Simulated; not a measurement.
# Which functional gives which lattice for EuF2?

Starting cell:

```yaml
crystal:
  lattice:
    - [0.00000, 2.89800, 2.89800]
    - [2.89800, 0.00000, 2.89800]
    - [2.89800, 2.89800, 0.00000]
  atoms:
    - { symbol: Eu, position: [0.00000, 0.00000, 0.00000] }
    - { symbol: F, position: [0.25000, 0.25000, 0.25000] }
    - { symbol: F, position: [0.75000, 0.75000, 0.75000] }
```

Plane waves and PAW, scalar-relativistic (no spin–orbit coupling), 8×8×8 k-mesh. Spin-polarised, started with parallel moments of up to 7.4 μB. In the setting of the table the starting cell (space group Fm-3m) has 4.098 × 4.098 × 4.098 Å, angles 60.0 / 60.0 / 60.0°. Each functional was followed to zero pressure by scaling the cell, shape and atoms held, then fitted over four more volumes within ±4 % of it.

Task: What cell, stiffness and gap does each give?

Result: 
| functional | V0 (Å³/atom) | cell | B0 (GPa) | B′ from the pressures | gap on the mesh | largest moment in an atom's sphere (μB) | cutoff (eV) |
| --- | --- | --- | --- | --- | --- | --- | --- |
| RPBE + D4 +U (Eu: 6.0 eV) | 17.56 | 4.208 × 4.208 × 4.208 Å, angles 60.0 / 60.0 / 60.0° | 59 | 4.7 | 2.92 eV | 6.80 | 420 |
| r2SCAN + D4 +U (Eu: 4.0 eV) | 16.38 | 4.111 × 4.111 × 4.111 Å, angles 60.0 / 60.0 / 60.0° | 78 | 4.7 | 1.90 eV | 6.80 | 500 |
| rPW86-PBE + rVV10 +U (Eu: 6.0 eV) | 16.82 | 4.147 × 4.147 × 4.147 Å, angles 60.0 / 60.0 / 60.0° | 74 | 4.8 | 1.92 eV | 6.76 | 420 |
| revPBE + D3(BJ) +U (Eu: 6.0 eV) | 17.21 | 4.180 × 4.180 × 4.180 Å, angles 60.0 / 60.0 / 60.0° | 62 | 4.7 | 2.84 eV | 6.79 | 420 |
| revPBE +U (Eu: 6.0 eV) | 17.92 | 4.237 × 4.237 × 4.237 Å, angles 60.0 / 60.0 / 60.0° | 57 | 4.7 | 2.87 eV | 6.81 | 420 |

The volumes span 9.4 %, from r2SCAN + D4 +U (Eu: 4.0 eV) to revPBE +U (Eu: 6.0 eV), and the stiffness falls as the cell grows. Adding D3(BJ) to revPBE pulls the cell in by 4.0 %.

Caveats: gaps at these levels are rough, and mostly too small; not tested for a lower state; only parallel moments were run, and the real order may differ; state of the open shells carried from another run.

Points behind the fit for rPW86-PBE + rVV10 +U (Eu: 6.0 eV):

```csv
V (Å³/atom),E − Emin (meV/atom),P (GPa)
16.136,6.69,3.36
16.472,1.60,1.58
16.809,0.00,0.00
17.145,1.37,-1.41
17.481,5.68,-2.66
```

All five treatments describe the same ionic solid, and they differ mainly in how tightly it is packed. The moments, 6.76 to 6.81 μB, fit divalent Eu with a half-filled 4f shell, so a change of valence does not explain the spread in volume. The compact 4f electrons bond little. The lattice is set by Madelung attraction against the overlap repulsion of Eu and F ions, and both weaken in curvature as the ions move apart, hence the softer large cells. Dispersion adds attraction, as the revPBE pair shows directly.

The gap does not simply follow the volume. D3(BJ) shrinks the revPBE cell but moves the gap only from 2.87 to 2.84 eV, so compression alone can hardly explain the values near 1.9 eV from r2SCAN and rPW86-PBE. In EuF2 the lowest excitation is normally 4f to 5d, which suggests that these functionals place the two shells differently. The smaller U may contribute for r2SCAN, but not for rPW86-PBE, which shares its U with revPBE.

Time and hardware: 32 of the runs behind this (inputs of 3 atoms) took 1.2 to 6.2 s of wall time each (median 2.3 s), on 4 threads of Arm Neoverse V2. Of these: PBE+U single point, 1.7 s; revPBE+U single point (6 runs), 1.6 to 2.3 s each. Launch command: `dft run input.yaml --threads 4 --pin off --max-ram 6144MiB --backend cpu --events-out ev --progress --plain --runs-dir out`. This isn't a like-for-like benchmark. The hosts were shared, so the times are rough. The program was a development build.
